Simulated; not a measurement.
Cr$_{2}$Si$_{2}$Ru: reading a single point

```xyz
5
Lattice="-0.0628 3.7568 0.0260 3.7678 -0.0628 0.0297 1.8126 1.8121 -5.0402" Properties=species:S:1:pos:R:3 pbc="T T T"
Si    1.8260    1.7308   -1.1906
Si    3.7080    3.6263   -3.8573
Cr    1.7137    3.7365   -2.6173
Cr    3.6470    1.7838   -2.4937
Ru    3.6106    3.7132   -0.1224
```

Level: LDA, no spin polarisation; 420 eV; 5×5×4 (shifted by 0, 0.5, 0 steps) mesh; methfessel-paxton occupations (width 0.0294 eV); the program, fixed geometry.

- Formation energy: 0.49 eV an atom against the elements' usual phases (free molecules for gases, crystals otherwise, with no correction for O₂ or N₂), so at this geometry it isn't bound against them. Relaxing would lower it.
- At the Fermi level: It is a metal, with about 7.9 states/eV a cell as the mean within 0.25 eV of the Fermi level, mostly Cr d (54 %) and Ru d (34 %).
- Forces: The largest is on Cr3: 1.91 eV/Å, components (1.27, -0.80, 1.17). It makes 153° with the line to a nearest neighbour, Si2 at 2.18 Å, pointing away from it.
- Stress: The pressure is -14.2 GPa (compression positive), so with the atoms held at these fractions the cell would first shrink; the forces are large, so a full relaxation may end otherwise. The principal stresses -19.1, -14.1, -9.3 GPa differ, so its shape would change too.

Origin: a cell with a point defect, so it need not be a known compound. Caveats: no spin polarisation, so a magnetic state may lie lower; the k mesh is coarse if the cell is a metal; atoms or cell far from equilibrium.

Time and hardware: the run behind this (5 atoms in its input) took 28 s of wall time on 2 threads (processor not recorded). The program was a development build.
